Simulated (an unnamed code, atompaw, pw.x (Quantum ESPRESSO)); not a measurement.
# Equation-of-state test of one PAW (atompaw) potential (Sn)

- Element: Sn
- Generator: atompaw 4.2.0.5
- Type: PAW
- Functional: LDA (PW92)
- Relativity: scalar-relativistic
- Frozen core: [Kr] 4d10
- Valence charge: 4
- Reference configuration: 5s2 5p2
- Partial waves: 5s (bound): rc 3.00 bohr; 5s channel at 2.6 Ry: rc 3.00 bohr; 5p (bound): rc 3.00 bohr; 5p channel at 0.2 Ry: rc 3.00 bohr; 5d channel at 0.1 Ry: rc 3.00 bohr; 5d channel at 1.15 Ry: rc 2.35 bohr
- Local potential: bessel scheme, radius 2.75 bohr
- Core correction: smooth core density matched at 1.50 bohr
- Augmentation charge: sinc compensation charge, radius 2.60 bohr; PAW radius 3.00 bohr; waves and projectors: custom rrkj gramschmidtortho

Atomic tests: cutoffs needed: 6 Ry and 8 Ry (the cutoffs (Ry, on a coarse ladder) from which the occupation-weighted sum of valence levels, in a spherical-Bessel basis at the reference potential, stays within 10 and 1 mRy of its value at 400 Ry); ghost test: no extra level below or beside the all-electron valence levels (s, p, d, f tested) (spherical-Bessel basis up to 400 Ry, 20 bohr box); lowest eigenvalue of the overlap operator: 0.25 (s channel).

Crystal test: diamond Sn in pw.x 7.5, no spin, 8³ k-points, Fermi–Dirac smearing 0.01 Ry, cutoffs 40/400 Ry. The reference is all-electron LAPW (unnamed code) with the same functional, mesh and smearing; V0 and B0 come from Birch–Murnaghan fits to the pressures at five volumes. Errors are pseudo minus all-electron; Δ is the rms difference of the E(V) curves that follow from these fits, minima aligned, over ±6 % about the mean V0. Mesh and smearing are coarse, so the numbers serve the comparison and aren't converged zero-temperature values; the lattice is a test structure that the element need not adopt.

```json
{"V (Å³/atom)": "32.289", "P all-electron (GPa)": "2.57", "P pseudo (GPa)": "3.37"}
{"V (Å³/atom)": "33.138", "P all-electron (GPa)": "1.19", "P pseudo (GPa)": "1.90"}
{"V (Å³/atom)": "33.988", "P all-electron (GPa)": "0.00", "P pseudo (GPa)": "0.63"}
{"V (Å³/atom)": "34.838", "P all-electron (GPa)": "-1.03", "P pseudo (GPa)": "-0.47"}
{"V (Å³/atom)": "35.687", "P all-electron (GPa)": "-1.91", "P pseudo (GPa)": "-1.42"}
```

All-electron: a0 = 6.478 Å (V0 = 33.99 Å³/atom), B0 = 44.2 GPa.

Pseudopotential: mean pressure error (GPa): +0.63; a0 (Å): 6.508; a0 error (%): +0.46; B0 error (%): -0.1; Δ (meV/atom): 4.6. The largest radius (3.00 bohr) exceeds half the bond length (2.65 bohr), so the spheres overlap, which is one possible source of error among others.

Task: At the middle volume, how do free energy and pressure move when the wave cutoff is lowered (ecutrho held at 400 Ry)?

Result:

```
cutoff (Ry)  shift of F (meV/atom)  shift of P (GPa)
         18                   +0.6             +0.00
         24                   +0.2             -0.00
         32                   +0.1             -0.00
```

The run at the middle volume (29 k-points, 20 iterations) took about 43 s on one core of a shared host (Intel(R) Xeon(R) Platinum 8259CL CPU @ 2.50GHz, 64 threads, 499 GiB, load 18).
